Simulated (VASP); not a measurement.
A run of VASP 6.6.1 is set up as follows.

The input INCAR:

```
SYSTEM = Cl
ALGO = Normal
EDIFF = 1E-7
EDIFFG = -0.005
ENCUT = 520
GGA = PS
IBRION = 2
ISIF = 2
ISMEAR = 0
ISYM = 0
LASPH = .TRUE.
LCHARG = .FALSE.
LREAL = .FALSE.
LWAVE = .FALSE.
NELM = 80
NSW = 90
PREC = Accurate
SIGMA = 0.02
```

KPOINTS

```
k-points
0
G
  1 1 1
  0 0 0
```

POSCAR

```
Cl
1.0
   10.0000000000      0.0000000000      0.0000000000
    0.0000000000     10.5000000000      0.0000000000
    0.0000000000      0.0000000000     11.0000000000
Cl
2
Direct
    0.5000000000      0.5000000000      0.4095454500
    0.5000000000      0.5000000000      0.5904545500
```

Potentials or basis: VASP PAW PBE potentials, release 64 (Cl).

Run with:

```sh
$ cat potpaw_PBE.64/Cl/POTCAR > POTCAR
$ mpirun -np 1 vasp_std > vasp.out
```

**Question.** What does it give for the energy gained by relaxing?

**Answer.** 0.5 meV/atom.

**Question.** Estimate the gap between the frontier levels.

**Answer.** 3.12 eV.

Final structure:
```
Cl
1.0
    10.00000    0.00000    0.00000
     0.00000   10.50000    0.00000
     0.00000    0.00000   11.00000
Cl
2
Direct
  0.50000 0.50000 0.40999
  0.50000 0.50000 0.59001
```

 PBEsol gaps usually lie below the measured ones, often by a third to a half.

The PBEsol relaxation behind this (2 atoms in its input) took 3.8 min of wall time on one MPI rank of Intel Xeon Platinum 8488C (Sapphire Rapids). The host was shared with other jobs, which can slow a run.
